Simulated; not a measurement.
# Relaxing nickel (dhcp)

All numbers below come from an electronic-structure code, DFT, RPBE, plane waves (420 eV) with PAW, scalar-relativistic. The PAW files were generated under PBE, with cores re-solved for the functional.

k-point mesh 14×14×4, Fermi-Dirac smearing 0.05 eV, starting moments 0.80 ×2, -0.80 ×2 μB. Cell and atoms relax.

Starting structure:

```yaml
crystal:
  lattice:
    - [2.491755966, 0.0, 0.0]
    - [-1.245877983, 2.1579239666, 0.0]
    - [0.0, 0.0, 8.138074985]
  atoms:
    - { symbol: Ni, position: [0.0, 0.0, 0.0], spin: 0.8 }
    - { symbol: Ni, position: [0.0, 0.0, 0.5], spin: 0.8 }
    - { symbol: Ni, position: [0.3333333333, 0.6666666667, 0.25], spin: -0.8 }
    - { symbol: Ni, position: [0.6666666667, 0.3333333333, 0.75], spin: -0.8 }
hamiltonian:
  xc: rpbe
  pseudopotentials:
    kind: paw
    paw:
      Ni: "pseudopotentials/Ni.paw"
basis:
  ecutwfc: 420
  fft_grid_basis: typed
kpoints:
  mp_grid: { grid: [14, 14, 4], shift: [0, 0, 0] }
magnetization:
  spin_polarized: true
scf:
  occupations: { method: fermi_dirac, width: 0.05 }
relax:
  max_steps: 60
  f_tol: 0.01
  cell: {}
```

Question: The pressure at the start is 5.1 GPa. By how much does the volume change?

Answer: From 10.94 to 11.24 Å³ per atom, 2.7 %. The final cell has a = 2.513 Å, c = 8.223 Å (c/a = 3.273).

Question: How much energy does the relaxation gain?

Answer: 4.6 meV per atom.

Path of the relaxation (the plane waves are chosen anew near the end, which can shift the energy a little):

```csv
step,E − E(final) (meV/atom),V (Å³/atom),P (GPa),max force (eV/Å)
0,4.64,10.940,5.08,0.000
1,1.28,11.084,2.54,0.000
2,0.13,11.233,0.12,0.000
3,0.13,11.240,0.00,0.000
4,0.00,11.240,-0.03,0.000
```

Question: Which magnetic state does it end in?

Answer: ferromagnetic, net 0.68 μB per atom; moments -0.72 ×2, -0.71 ×2 μB.

The RPBE relaxation behind this (4 atoms in its input) needed 50 s (wall time) on 2 threads of Arm Neoverse V2. The host was shared with other jobs. The program was a development build.
